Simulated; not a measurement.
These are results of DFT PBE, scalar-relativistic, plane waves, PAW, and for the lanthanide a 4f-in-core norm-conserving potential, in the program, not measurements. Settings: cutoff 630 eV, Γ-centred meshes spaced at most about 0.3 Å⁻¹, and about 0.25 Å⁻¹ or finer for metals (2π included), Gaussian smearing. No spin polarisation.

Each guess is relaxed in cell and atoms at zero pressure, on a coarse mesh first where it starts far from rest and then on a converged one. The steps can't lower the symmetry of the start, but it can rise. Energies are static (0 K, no zero-point motion).

Two unrelaxed guesses for Dy3Hf:

A.

```xyz
8
Lattice="5.9695 0.0000 0.0000 0.0000 5.9695 0.0000 0.0000 0.0000 5.9695" Properties=species:S:1:pos:R:3 pbc="T T T"
Dy    1.4924    0.0000    2.9848
Dy    2.9848    4.4771    0.0000
Dy    4.4771    0.0000    2.9848
Dy    2.9848    1.4924    0.0000
Dy    0.0000    2.9848    4.4771
Dy    0.0000    2.9848    1.4924
Hf    0.0000    0.0000    0.0000
Hf    2.9848    2.9848    2.9848
```

B.

```xyz
4
Lattice="4.9444 0.0000 0.0000 0.0000 4.9444 0.0000 0.0000 0.0000 4.9444" Properties=species:S:1:pos:R:3 pbc="T T T"
Dy    0.0000    2.4722    2.4722
Dy    2.4722    2.4722    0.0000
Dy    2.4722    0.0000    2.4722
Hf    0.0000    0.0000    0.0000
```

Question: Where do they end, and which end is lower?

Answer: B ends lower, by 271 meV/atom. A: Pm-3n at 26.6 Å³/atom → Pm-3n (A15 type) at 29.0 Å³/atom; B: Pm-3m at 30.2 Å³/atom → Pm-3m (Cu3Au (L1_2) type) at 28.0 Å³/atom. Counting all near atoms (those within 1.25 times the shortest distance at each site; a plus sign parts nearer from farther groups), the end of A has Dy 2+12, Hf 12 and the end of B has Dy 12, Hf 12. End of A. Conventional cell: a = 6.147 Å. Dy has 2 Dy at 3.07 Å, 4 Hf at 3.44 Å and 8 Dy at 3.76 Å; around Hf lie 12 Dy at 3.44 Å. End of B. Conventional cell: a = 4.823 Å. Around Dy lie 4 Hf at 3.41 Å and 8 Dy at 3.41 Å; around Hf lie 12 Dy at 3.41 Å.

Ends held by symmetry can be saddle points. Neither end is the lowest form computed: that has the Ni3Sn (D0_19) type, space group P6_3/mmc (No. 194) and lies 26 meV/atom below the better end. Even the lowest of the cells shown lies +0.12 eV/atom against the elements. Spin–orbit coupling, which can matter for Hf, is left out. Some types were kept out of the candidates beforehand, so the set may lack a known form.

The lanthanide is trivalent by construction, without f bands, f moments or other valences. The reference runs of the other elements, and any phases without the lanthanide, used 420 eV, which shifts energies against them by under 10 meV/atom. The lanthanide's reference is the lowest of its hcp, dhcp and fcc cells.
